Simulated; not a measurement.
Theory: DFT PBE, scalar-relativistic, plane waves, PAW. All cells share a 420 eV cutoff and Γ-centred k meshes spaced at most about 0.3 Å⁻¹ (about 0.25 or finer for metals, 2π included). Spin is collinear in cells that carry moments; the others ran without spin or lost their moments.

All energies are static (0 K, no zero-point motion).

**Question.** Which of these relaxed structures of ReAu2O4 is the lowest in energy?
A.
(no moments)
```xyz
7
Lattice="-1.9025 1.9025 7.3773 1.9025 -1.9025 7.3773 1.9025 1.9025 -7.3773" Properties=species:S:1:pos:R:3 pbc="T T T"
Re    0.0000    0.0000    7.3773
Au    0.0000    1.9025    3.6887
Au    1.9025    0.0000    3.6887
O     0.0000    0.0000    5.5252
O     0.0000    0.0000    9.2295
O     1.9025    0.0000    0.0000
O     0.0000    1.9025    0.0000
```

B.
(no moments)
```xyz
7
Lattice="0.0000 3.8972 3.8972 3.8972 0.0000 3.8972 3.8972 3.8972 0.0000" Properties=species:S:1:pos:R:3 pbc="T T T"
Re    1.9486    1.9486    1.9486
Au    3.8972    3.8972    3.8972
Au    5.8458    5.8458    5.8458
O     0.9428    2.9543    2.9543
O     2.9543    0.9428    2.9543
O     2.9543    2.9543    0.9428
O     0.9428    0.9428    0.9428
```

C.
(no moments)
```xyz
7
Lattice="-3.7709 3.7709 2.7514 3.7709 -3.7709 2.7514 3.7709 3.7709 -2.7514" Properties=species:S:1:pos:R:3 pbc="T T T"
Re    0.0000    0.0000    2.7514
Au    0.0000    3.7709    0.0000
Au    3.7709    0.0000    0.0000
O     1.8141    0.0000    2.7514
O     1.9567    3.7709    0.0000
O     0.0000    1.8141    2.7514
O     3.7709    1.9567    0.0000
```

**Answer.** A. The next of these, C, lies 144 meV/atom higher. Forms: A I4/mmm; C I4/mmm; B F-43m. Counting O atoms around Au and Re (those within 1.25 times the shortest such distance or 1.15 times the sum of covalent radii; the shortest distance is added where it is long for a bond): A has Re 6, Au 4 from 2.6 Å; C has Re 4, Au 2; B has Re 4, Au 12 from 3.2 Å. All come from invented guesses.

These runs have no spin–orbit coupling, which can matter for Au and Re. In I4/mmm at 15.3 Å³/atom, F-43m an odd number of electrons in the primitive cell allows no gap without spin; a larger cell or a magnetic state could open one. A magnetic state wasn't ruled out in cells without spin, among them I4/mmm at 15.3 Å³/atom, F-43m. The magnetic state reached may not be the lowest. Cells relaxed within their symmetry can be saddle points. Some structure types and database cells were kept out of the candidates from the start, so a known form may be missing.
